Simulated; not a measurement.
A generator proposed this cell of CuAs.

The sheet is periodic along a and b; c holds vacuum.

```xyz
4
Lattice="3.9610 0.0000 0.0000 0.0000 3.9610 0.0000 0.0000 0.0000 19.0000" Properties=species:S:1:pos:R:3 pbc="T T F"
Cu    0.0000    0.0000    9.5000
Cu    1.9805    1.9805    9.5000
As    1.9805    0.0000    7.4103
As    0.0000    1.9805   11.5897
```

All numbers below come from DFT PBE, scalar-relativistic, plane waves, PAW. Cutoff 420 eV; k points 4×4×1 on the computed 4-atom cell (Γ-centred); Gaussian smearing, width 0.10 eV; no spin polarisation.

Energies over the elements count from the elements' standard structures at the same level, with no fitted energy shifts.

Q: How far from equilibrium is it?

A: The largest force is 2.18 eV/Å, and the energy is +0.96 eV/atom against the elements. The shortest distance is 2.80 Å.

Q: Is it a good guess?

A: A rough one: relaxing gains about 0.60 eV/atom (the start's value is from the coarse mesh, so the gain is rough) in 21 ionic steps and ends at +0.36 eV/atom on the finer mesh. The symmetry stays p4/nmm (No. 64). The area per atom grows by 7.6 %, from 3.9 to 4.2 Å². The shortest distance goes from 2.80 Å (Cu–Cu) to 2.39 Å (Cu–As). In-plane cell: a = 4.108 Å, b = 4.108 Å, γ = 90.0°, thickness 2.43 Å between the outermost nuclei. Cu at height 1.22 Å has 4 As at 2.39 Å; As at height 0.00 Å has 4 Cu at 2.39 Å.

The last run used a 12×12×1 mesh for its 4-atom cell and Gaussian smearing of 0.10 eV. The reference form of As is held partly by dispersion forces, which this level lacks. The relaxation can't lower the symmetry of the start, and the grade says only how near the guess is to its own end. Symmetry constrained the relaxation, so the result can be a saddle point.

Wall-clock times with 4 atoms in the input, where recorded: PBE single point, 4.5 s; PBE cell relaxation (3 runs), 47 s to 3.4 min each. They ran on one thread of AMD EPYC 9R45 (Zen 5). Launch command: `dft run input.yaml --threads 1 --pin off --max-ram 2048MiB --backend cpu --events-out ev --progress --plain --runs-dir out`. Each time covers all that its run computed. The hosts were shared, so the times are rough. The program was a development build.
